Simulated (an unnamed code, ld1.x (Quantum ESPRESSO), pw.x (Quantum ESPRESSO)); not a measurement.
## From atom to crystal: ultrasoft potential for Zr (Z = 40)

- Element: Zr
- Generator: ld1.x (Quantum ESPRESSO) 7.5
- Type: ultrasoft
- Functional: LDA (PW92)
- Relativity: scalar-relativistic
- Frozen core: [Ar] 3d10
- Valence charge: 12
- Reference configuration: 4s2 4p6 4d2 5s2 5p0
- Partial waves: 4s (bound): rcut 1.80, rcutus 2.10 bohr; 5s (bound): rcut 1.80, rcutus 2.10 bohr; 4p (bound): rcut 2.30, rcutus 2.80 bohr; 5p (bound, empty): rcut 2.30, rcutus 2.80 bohr; 4d (bound): rcut 1.80, rcutus 2.40 bohr; 4d channel at 1.5 Ry: rcut 1.80, rcutus 2.40 bohr
- Local potential: all-electron potential smoothed inside 2.05 bohr (lloc = -1)
- Core correction: none
- Augmentation charge: PSQ, radius 1.90 bohr

Atomic tests: cutoffs needed: 18 Ry and 30 Ry (the cutoffs (Ry, on a coarse ladder) from which the occupation-weighted sum of valence levels, in a spherical-Bessel basis at the reference potential, stays within 10 and 1 mRy of its value at 400 Ry); ghost test: no extra level below or beside the all-electron valence levels (s, p, d, f tested) (spherical-Bessel basis up to 400 Ry, 20 bohr box); largest excitation error: +45 meV (all-electron minus pseudo) for 4s2 4p5 4d2 5s2 5p0, out of 7 test configurations.

Crystal test: fcc Zr in pw.x 7.5, no spin, 13³ k-points, Fermi–Dirac smearing 0.01 Ry, cutoffs 40/320 Ry. The reference is all-electron LAPW (unnamed code) with the same functional, mesh and smearing; V0 and B0 come from Birch–Murnaghan fits to the pressures at five volumes. Errors are pseudo minus all-electron; Δ is the rms difference of the E(V) curves that follow from these fits, minima aligned, over ±6 % about the mean V0. Mesh and smearing are coarse, so the numbers serve the comparison and aren't converged zero-temperature values; the lattice is a test structure that the element need not adopt.

| V (Å³/atom) | P all-electron (GPa) | P pseudo (GPa) |
| --- | --- | --- |
| 20.529 | 5.71 | 4.85 |
| 21.069 | 2.78 | 1.97 |
| 21.609 | 0.14 | -0.60 |
| 22.149 | -2.23 | -2.91 |
| 22.689 | -4.36 | -5.00 |

All-electron: a0 = 4.424 Å (V0 = 21.64 Å³/atom), B0 = 99.5 GPa.

Pseudopotential: mean pressure error (GPa): -0.75; a0 (Å): 4.412; a0 error (%): -0.25; B0 error (%): +0.1; Δ (meV/atom): 3.5.

Question: At the middle volume, how do free energy and pressure move when the wave cutoff is lowered (ecutrho held at 320 Ry)?

Answer:

| cutoff (Ry) | shift of F (meV/atom) | shift of P (GPa) |
| --- | --- | --- |
| 18 | +93.5 | -1.27 |
| 24 | +15.9 | -0.40 |
| 32 | +5.6 | +0.14 |

The run at the middle volume (84 k-points, 10 iterations) took about 14 s on one core of a shared host (Neoverse-V1, 32 threads, 247 GiB, load 11).
